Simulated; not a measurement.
Theory: DFT PBE, scalar-relativistic, plane waves, PAW. Settings: cutoff 420 eV, Γ-centred meshes spaced at most about 0.3 Å⁻¹, and about 0.25 Å⁻¹ or finer for metals (2π included), Gaussian smearing. No spin polarisation in the final relaxations.

Temperature and zero-point effects are left out. All come from trial cells, and lower structures may exist.

Question: These unrelaxed guesses for MoC₂ are each relaxed within their symmetry. Order them by the energy at which they end, lowest first.
1.

```
CELL_PARAMETERS angstrom
3.59195 0.00000 0.00000
0.00000 3.59195 0.00000
0.00000 0.00000 7.35673
ATOMIC_POSITIONS crystal
Mo 0.00000 0.00000 0.25000
Mo 0.00000 0.00000 0.75000
C 0.78408 0.50000 0.00000
C 0.21592 0.50000 0.00000
C 0.50000 0.78408 0.50000
C 0.50000 0.21592 0.50000
```

2.

```
CELL_PARAMETERS angstrom
3.74845 0.00000 0.00000
-1.87423 3.24625 0.00000
0.00000 0.00000 4.28392
ATOMIC_POSITIONS crystal
Mo 0.00000 0.00000 0.99679
C 0.66667 0.33333 0.48761
C 0.33333 0.66667 0.48761
```

3.

```
CELL_PARAMETERS angstrom
3.06955 0.00000 0.00000
-1.53477 2.65831 0.00000
0.00000 0.00000 9.89640
ATOMIC_POSITIONS crystal
Mo 0.33333 0.66667 0.00000
Mo 0.66667 0.33333 0.50000
C 0.33333 0.66667 0.37500
C 0.66667 0.33333 0.87500
C 0.00000 0.00000 0.62500
C 0.00000 0.00000 0.12500
```

Answer: 3 (ends in P6_3mc, 0 meV/atom), 2 (ends in P6mm, 231 meV/atom), 1 (ends in P4_2/mmc, 279 meV/atom). Even the lowest end lies +0.72 eV/atom against the elements.

No dispersion correction is applied, so the spacing and binding between layers, chains or molecules are poorly described (P6_3mc, P6mm), and this can change margins and order among such cells. A magnetic state wasn't ruled out in cells without spin, among them P6_3mc. Cells relaxed within their symmetry can be saddle points. Some candidate types were left out of the draw beforehand, so a known form may be missing.

Cost: 3 of the runs behind this (PBE cell relaxation; inputs of 3 to 6 atoms) needed 80 s to 3 min of wall time each, on one thread of Arm Neoverse V2. Launch command: `dft run input.yaml --threads 1 --pin off --max-ram 2560MiB --backend cpu --events-out ev --progress --plain --runs-dir out`. The hosts were shared, so the times are rough. The program was a development build.
